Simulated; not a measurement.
## SbAs: from pressures at one cell to lattice constants

```
As Sb
1.0
     0.00000    3.27498    3.27498
     3.27498    0.00000    3.27498
     3.27498    3.27498    0.00000
As Sb
1 1
Direct
  0.00000 0.00000 0.00000
  0.25000 0.25000 0.25000
```

The conventional cell has a = 6.550 Å, b = 6.550 Å, c = 6.550 Å, α = 90.00°, β = 90.00°, γ = 90.00°. As (atom 1) has 4 Sb at 2.84 Å as nearest neighbours. Around Sb (atom 2) lie 4 As at 2.84 Å.

The cell was built from the zincblende type and relaxed in the same program, and has space group F-43m; it needn't be a known or the stable phase.

Spin–orbit coupling is left out, though it moves levels of the heavy atoms by tenths of an eV or more.

All-electron LAPW, scalar-relativistic.

The runs use a Γ-centred 9×9×9 k mesh, Fermi–Dirac smearing of 0.05 eV, basis error target 0.25 meV/atom, no spin polarisation.

With PBE, a Birch–Murnaghan fit over five volumes gives V0 = 35.15 Å³/atom, B0 = 38.4 GPa and B0′ = 3.73. At the listed cell (35.13 Å³/atom) the functionals give these pressures:

| functional | P (GPa) |
| --- | --- |
| PBE | 0.03 |
| LDA | -2.86 |
| PBEsol | -1.89 |
| r²SCAN | -0.87 |

(1) Taking the stiffness at this cell, B = B0 + B0′P = 38.5 GPa, to hold for all functionals, estimate each one's zero-pressure volume for this shape.

(2) A second r²SCAN run at V/V(cell) = 1.04 gives -2.26 GPa. Use both r²SCAN points to improve its estimate.

## Answers

(1) Murnaghan's form from the cell, V0 = V (1 − B0′P/B)^(−1/B0′), gives LDA 32.89, PBEsol 33.57, r²SCAN 34.37 Å³/atom, against 35.15 for PBE; in length, LDA -2.2 %, PBEsol -1.5 %, r²SCAN -0.7 % from PBE. Each functional's own stiffness differs, by 20 to 30 % at times, and the shifts of volume are uncertain by as much.

(2) The mean modulus over that step is −ΔP/Δln V = 35 GPa. A Murnaghan curve with the same B0′ through both points has B0 = 41 GPa and V0 = 34.36 Å³/atom, which confirms the first estimate of 34.37.

Timing: 9 timed runs behind this (inputs of 2 atoms) needed 27 to 48 s of wall time each (median 30 s), on one thread (processor not recorded). The program was a development build.
